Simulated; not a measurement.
# ZnCdTe2: the band gap up the ladder of functionals

The task here is to estimate one member of a computed series from the others.

Code: an electronic-structure code. PAW datasets, plane waves. All values are calculated for a non-magnetic cell, which may be hypothetical.

## Starting point

The cell was relaxed beforehand with r2SCAN.

The symmetry is R3m (No. 160, trigonal); conventional cell a = 4.471 Å, c = 22.070 Å, 31.84 Å³ an atom. Zn has 4 Te at 2.64–2.70 Å; Cd has 4 Te at 2.80–2.83 Å; Te has 3 Zn at 2.70 Å and 1 Cd at 2.83 Å; Te has 1 Zn at 2.64 Å and 3 Cd at 2.80 Å.

Structure file:

```
CELL_PARAMETERS angstrom
2.23565 1.29075 7.35675
-2.23565 1.29075 7.35675
0.00000 -2.58151 7.35675
ATOMIC_POSITIONS crystal
Zn 0.00048 0.00048 0.00048
Cd 0.49844 0.49844 0.49844
Te 0.37043 0.37043 0.37043
Te 0.88065 0.88065 0.88065
```

Set-up of the first run:

Input file input.yaml:

```yaml
crystal:
  lattice:
    - [2.2356527959, 1.2907547435, 7.3567496985]
    - [-2.2356527959, 1.2907547435, 7.3567496985]
    - [0.0, -2.581509487, 7.3567496985]
  atoms:
    - { symbol: Zn, position: [1.0004832515, 0.0004832515, 0.0004832515] }
    - { symbol: Cd, position: [0.4984410946, 0.4984410946, 0.4984410946] }
    - { symbol: Te, position: [0.3704251554, 0.3704251554, 0.3704251554] }
    - { symbol: Te, position: [0.8806504986, 0.8806504986, 0.8806504986] }
kpoints:
  mp_grid: { grid: [6, 6, 6] }
  band_path:
    path:
      - [[0.0, 0.0, 0.0], [-0.5, -0.5, -0.5], [-0.5, -0.187188881999, -0.812811118001]]
      - [[-0.187188881999, 0.187188881999, -0.5], [0.0, 0.0, -0.5], [0.0, 0.0, 0.0], [0.0, 0.343594441, -0.343594441]]
      - [[-0.343594441, 0.0, -0.656405559], [-0.5, 0.0, -0.5], [0.0, 0.0, 0.0]]
    npoints: 10
hamiltonian:
  xc: pbe
scf:
  occupations: { method: fermi_dirac, width: 0.02 }
  n_extra_bands: 5
output:
  forces: true
  stress: true
  eigenvalues: true
```

Among the steps run: PBE band path; r2SCAN; HSE06 at the same geometry; PBE+SOC at the same geometry; G0W0 on PBE; PBE0.

One of the session's tables, all rows but one given; the rest of the session is left out.

| level | gap (eV) |
| --- | --- |
| PBE | ? |
| r2SCAN | 1.22 |
| HSE06 | 1.64 |
| PBE+SOC | 0.44 |
| G0W0@PBE (380 empty bands) | 1.44 |
| PBE0 | 2.26 |

Estimate the missing values for PBE.

**Answer.** gap (eV): 0.71. In the column «gap (eV)» it lies between PBE+SOC (0.44) and r2SCAN (1.22).

Meshes: PBE 6×6×6, r2SCAN 6×6×6, HSE06 4×4×4, PBE+SOC 6×6×6, PBE0 4×4×4

Against G0W0@PBE, PBE is short by 0.73 eV, at 50 % of it, and r2SCAN 85 %. PBE0 lies 0.62 eV above HSE06, which differs from it by screening the long-range exchange. No extrapolation in bands, cutoff or mesh was made for G0W0.

Limits of these values: Warnings in the runs' records: stress scf threshold loose, stress exchange threshold loose.

Timing: 6 timed runs behind this (inputs of 4 atoms) needed 22 s to 21 min of wall time each (median 3.2 min), on 2 threads (processor not recorded). For example: PBE band structure, 22 s; r2SCAN single point, 27 s; PBE0 single point, 5.1 min; HSE06 single point, 7 min. The times give a sense of scale, and aren't a controlled comparison. The program was a development build.
